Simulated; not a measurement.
Level of theory: DFT PBE, scalar-relativistic, plane waves, PAW. All cells share a 420 eV cutoff and Γ-centred k meshes spaced at most about 0.3 Å⁻¹ (about 0.25 or finer for metals, 2π included). No spin polarisation.

All energies are static (0 K, no zero-point motion).

Two forms of B3F2 were relaxed alike.

1. Space group P4mm (No. 99), tetragonal, a = 2.903 Å, c = 6.427 Å. B on a site of symmetry 2mm is surrounded by 2 B at 1.69 Å, 2 F at 2.03 Å and 4 B at 2.05 Å; B on a site of symmetry 4mm has 1 F at 1.37 Å and 4 B at 1.69 Å; F on its first site has 1 B at 1.37 Å; F on its second site is surrounded by 4 B at 2.03 Å (long contacts).

2. Space group P1 (No. 1), triclinic, a = 2.381 Å, b = 2.409 Å, c = 10.825 Å, α = 88.5°, β = 89.2°, γ = 76.4°. B on its first site is surrounded by 4 B at 2.38–2.41 Å and 2 B at 2.96 Å (long contacts); around B on its second site lie 1 F at 1.33 Å and 3 B at 1.78–1.82 Å; B on its third site has 1 F at 1.33 Å and 3 B at 1.78–1.82 Å; around F on its first site lies 1 B at 1.33 Å; around F on its second site lies 1 B at 1.33 Å.

Task: Which is lower in energy, and by how much?

Result: Cell 1 is lower, by 142 meV/atom. Cell 1 has space group P4mm (No. 99), 10.8 Å³/atom and no gap on its mesh; cell 2 has space group P1 (No. 1), 12.1 Å³/atom and no gap. Counting F atoms around B (those within 1.25 times the shortest such distance or 1.15 times the sum of covalent radii; the shortest distance is added where it is long for a bond; a slash parts the counts of unlike sites), cell 1 has B 1/2 from 2.0 Å and cell 2 has B 1/8 from 3.8 Å. Cell 1 and cell 2 both hold B–B nets. Origin: cell 1, invented; cell 2, invented, then shaken at random and relaxed again. The lowest form computed isn't among them: it has space group Pm (No. 6), 8.4 Å³/atom and lies 286 meV/atom below the best shown.

Weakly bound directions are ill-defined at this level, which has no dispersion term (P4mm, P1), and this can change margins and order among such cells. In P4mm, P1 an odd number of electrons in the primitive cell allows no gap without spin; a larger cell or a magnetic state could open one. Cells relaxed within their symmetry can be saddle points. Some types were kept out of the candidates beforehand, so the set may lack a known form.

The P4mm cell is favoured by 142 meV/atom even though it has the poorer B–F bonding. In the P1 cell both fluorines form short terminal bonds of 1.33 Å, whereas in P4mm only one does, at 1.37 Å, and the other sits over the boron net with weak contacts at 2.03 Å. The compensation probably comes from the boron framework. In P4mm every boron takes part in short B–B links of 1.69 Å, which suit an electron-poor element that bonds through delocalised, multicentre orbitals. In P1 one boron site has no neighbour closer than 2.38 Å, so much of its bonding capacity is left unused.

The ordering applies only to this pair, and neither is the ground state, since the Pm form lies a further 286 meV/atom down. Boron subfluorides tend to disproportionate into boron-rich solids and molecular BF3, and without the energies of those products, even the Pm form can't be called a stable compound.
